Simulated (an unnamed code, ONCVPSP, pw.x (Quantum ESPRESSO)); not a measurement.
# copper (Cu): does the ONCV potential hold in the solid?

copper (Cu), optimised norm-conserving Vanderbilt (ONCV), made with ONCVPSP 4.0.1 (PBE, scalar-relativistic). Core [Ne], reference 3s2 3p6 3d10 4p1. Waves: 3s: rc 0.95 bohr, ncon 3, nbas 8, qcut 11.8 1/bohr, 2 projectors, debl 3.4 Ha; 3p+4p: rc 1.35 bohr, ncon 4, nbas 7, qcut 12.8 1/bohr, 2 projectors; 3d: rc 1.40 bohr, ncon 4, nbas 9, qcut 10.9 1/bohr, 2 projectors, debl 2 Ha. Local part: polynomial inside 0.85 bohr (lpopt 2, dvloc0 2 Ha). Core correction: none.

In the s channel the program set the typed energies aside and used -4.293, 0.250 Ha.

Atomic tests: cutoffs needed: 53 Ha and 62 Ha (the cutoffs (Ha) at which the residual kinetic energy of the hardest occupied pseudo-wave falls to 1 and 0.1 mHa per electron); ghost test: no bound ghost flagged; no localised positive-energy state flagged; largest excitation error: +7.3 meV (all-electron minus pseudo) for 3s2 3p6 3d9 4p0, out of 4 test configurations.

Crystal test: bcc Cu in pw.x 7.5, no spin, 16³ k-points, Fermi–Dirac smearing 0.01 Ry, cutoffs 145/580 Ry. The reference is all-electron LAPW (unnamed code) with the same functional, mesh and smearing; V0 and B0 come from Birch–Murnaghan fits to the pressures at five volumes. Errors are pseudo minus all-electron; Δ is the rms difference of the E(V) curves that follow from these fits, minima aligned, over ±6 % about the mean V0. Mesh and smearing are coarse, so the numbers serve the comparison and aren't converged zero-temperature values; the lattice is a test structure that the element need not adopt.

All-electron: a0 = 2.885 Å (V0 = 12.01 Å³/atom), B0 = 138.4 GPa.

How far does the potential miss the all-electron equation of state?

mean pressure error (GPa): -26.21. The pressure does not cross zero within the volumes sampled, so no fit is given. This is a poor potential for the solid. The atomic tests give no hint of an error of this size, and its cause was not traced.

```json
{"V (Å³/atom)": "11.418", "P all-electron (GPa)": "7.97", "P pseudo (GPa)": "-4.88"}
{"V (Å³/atom)": "11.719", "P all-electron (GPa)": "3.63", "P pseudo (GPa)": "-17.21"}
{"V (Å³/atom)": "12.019", "P all-electron (GPa)": "-0.10", "P pseudo (GPa)": "-27.64"}
{"V (Å³/atom)": "12.319", "P all-electron (GPa)": "-3.30", "P pseudo (GPa)": "-36.17"}
{"V (Å³/atom)": "12.620", "P all-electron (GPa)": "-6.04", "P pseudo (GPa)": "-42.96"}
```

At the middle volume, how do free energy and pressure move when the wave cutoff is lowered (ecutrho kept at four times it)?

```tsv
cutoff (Ry)	shift of F (meV/atom)	shift of P (GPa)
65	+27345.7	-1460.62
87	+2399.6	-242.92
116	+28.2	-4.57
```

The run at the middle volume (145 k-points, 10 iterations) took about 2.7 min on one core of a shared host (Intel(R) Xeon(R) Processor @ 2.60GHz, 24 threads, 31 GiB, load 26).
